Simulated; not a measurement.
# Structures of Ba$_{3}$Br$_{2}$: which is lowest?

Plane-wave DFT with scalar-relativistic PAW potentials, cutoff 420 eV, Γ-centred meshes chosen by cell and gap, Gaussian smearing with energies taken to zero width. Every cell was relaxed (cell and atoms) in a run of its own, within the symmetry of its start. Functional: PBE.

Relaxed structures (starts from databases or built by putting these elements on another compound's sites):
A. R32, 5 atoms in the computed cell, a = 7.542 Å, c = 14.010 Å; sites (symmetry × multiplicity) Ba .2 × 9, Br 3. × 6; start: built
B. R-3m, 5 atoms in the computed cell, a = 4.579 Å, c = 36.528 Å; sites (symmetry × multiplicity) Ba -3m × 3 + 3m × 6, Br 3m × 6; start: built
C. P-3m1, 5 atoms in the computed cell, a = 4.541 Å, c = 12.319 Å; sites (symmetry × multiplicity) Ba -3m. × 1 + 3m. × 2, Br 3m. × 2; start: built

Q: Rank them by energy. Could pressure change the order?

A:
```csv
structure,group,E − E(lowest) (meV/atom),V (Å³/atom),gap on mesh (eV)
B,R-3m,0.0,44.22,0.00
C,P-3m1,7.5,43.99,0.00
A,R32,122,46.01,0.00
```

B is lowest, 8 meV/atom under C. The two lowest differ in volume by under 3 %, too little for a first-order estimate of what pressure does to that pair (other pairs aren't weighed here); with rigid cells even 3 % in favour of the higher one would need about 1 GPa. Other structures may lie lower than all of these, and vibrations aren't counted.

Spin-orbit coupling is left out, which matters for the bands of heavy elements. Spin polarisation was left out, and a magnetic state may lie lower.

Cost: 3 timed runs behind this (PBE cell relaxation; inputs of 5 atoms) needed 37 s to 3.5 min of wall time each, on one thread of Intel Xeon 6975P-C (Granite Rapids). Launch command: `dft run input.yaml --threads 1 --pin off --max-ram 2560MiB --backend cpu --events-out ev --progress --plain --runs-dir out`. The hosts were shared with other jobs. The program was a development build.
